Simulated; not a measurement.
Method: DFT PBE, scalar-relativistic, plane waves, PAW. Settings: cutoff 420 eV, Γ-centred meshes spaced at most about 0.3 Å⁻¹, and about 0.25 Å⁻¹ or finer for metals (2π included), Gaussian smearing. No spin polarisation.

All energies are static (0 K, no zero-point motion).

Question: Order these relaxed structures of ZrSiRu4 by energy, lowest first, with the energy over the lowest of them.
A. Space group P4/mmm (No. 123), tetragonal, a = 3.981 Å, c = 6.442 Å. Zr has 8 Ru at 2.72 Å; Si is surrounded by 8 Ru at 2.41 Å; Ru has 2 Si at 2.41 Å, 2 Zr at 2.72 Å and 5 Ru at 2.73–2.81 Å.
B. Space group F-43m (No. 216), cubic, a = 7.222 Å. Around Zr lie 12 Ru at 3.00 Å and 4 Si at 3.13 Å; around Si lie 12 Ru at 2.99 Å and 4 Zr at 3.13 Å; Ru has 6 Ru at 2.53–2.58 Å, 3 Si at 2.99 Å and 3 Zr at 3.00 Å.
C. Space group P6/mmm (No. 191), hexagonal, a = 4.335 Å, c = 5.650 Å. Zr has 2 Si at 2.83 Å and 12 Ru at 2.96 Å; Si has 12 Ru at 2.80 Å and 2 Zr at 2.83 Å; around Ru lie 4 Ru at 2.49–2.50 Å, 3 Si at 2.80 Å, 3 Zr at 2.96 Å and 1 Ru at 3.16 Å.

Answer: C (0 meV/atom), B (216 meV/atom), A (385 meV/atom). Counting Ru or Zr atoms around Si (for each partner element, those within 1.25 times its shortest distance or 1.15 times the sum of covalent radii, where it is the nearest in units of that sum or under 1.3): C has Si 14; B has Si 16; A has Si 8. All come from invented guesses.

Cells relaxed within their symmetry can be saddle points. Some types were kept out of the candidates beforehand, so the set may lack a known form.
